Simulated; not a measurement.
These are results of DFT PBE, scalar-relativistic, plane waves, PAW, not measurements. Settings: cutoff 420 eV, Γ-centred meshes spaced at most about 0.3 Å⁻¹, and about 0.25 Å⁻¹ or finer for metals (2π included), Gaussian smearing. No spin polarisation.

Temperature and zero-point effects are left out.

Question: Order these relaxed structures of NaSi2P3 by energy, lowest first, with the energy over the lowest of them.
A.

```xyz
6
Lattice="-1.8310 1.8310 9.6712 1.8310 -1.8310 9.6712 1.8310 1.8310 -9.6712" Properties=species:S:1:pos:R:3 pbc="T T T"
Na    0.0000    0.0000    0.0000
Si    0.0000    0.0000    6.2704
Si    0.0000    0.0000   13.0719
P     1.8310    0.0000    4.8356
P     0.0000    1.8310    2.1441
P     0.0000    1.8310    7.5270
```

B.

```xyz
6
Lattice="-1.6892 2.6555 5.7507 1.6892 -2.6555 5.7507 1.6892 2.6555 -5.7507" Properties=species:S:1:pos:R:3 pbc="T T T"
Na    0.0000    0.0000    0.0000
Si    0.0000    0.0000    7.5518
Si    0.0000    0.0000    3.9495
P     0.0000    2.6555    0.0000
P     1.6892    0.0000    2.3689
P     0.0000    2.6555    3.3817
```

C.

```xyz
6
Lattice="3.4839 0.0000 0.0000 -1.7419 3.0171 0.0000 0.0000 0.0000 9.9938" Properties=species:S:1:pos:R:3 pbc="T T T"
Na    0.0000    0.0000    0.0000
Si    0.0000    2.0114    6.5884
Si    1.7419    1.0057    3.4053
P     0.0000    2.0114    2.2253
P     1.7419    1.0057    7.7685
P     0.0000    0.0000    4.9969
```

Answer: A (0 meV/atom), C (24 meV/atom), B (167 meV/atom). Forms: A I-4m2; C P-3m1; B Immm. Counting P atoms around Na and Si (those within 1.25 times the shortest such distance or 1.15 times the sum of covalent radii; a plus sign parts nearer from farther groups): A has Na 4, Si 4; C has Na 6, Si 3+3; B has Na 2+4, Si 4+2. All come from invented guesses.

The k mesh leaves some 4 meV/atom of noise in the energy of each metallic cell. Cells relaxed within their symmetry can be saddle points. Some types were kept out of the candidates beforehand, so the set may lack a known form.
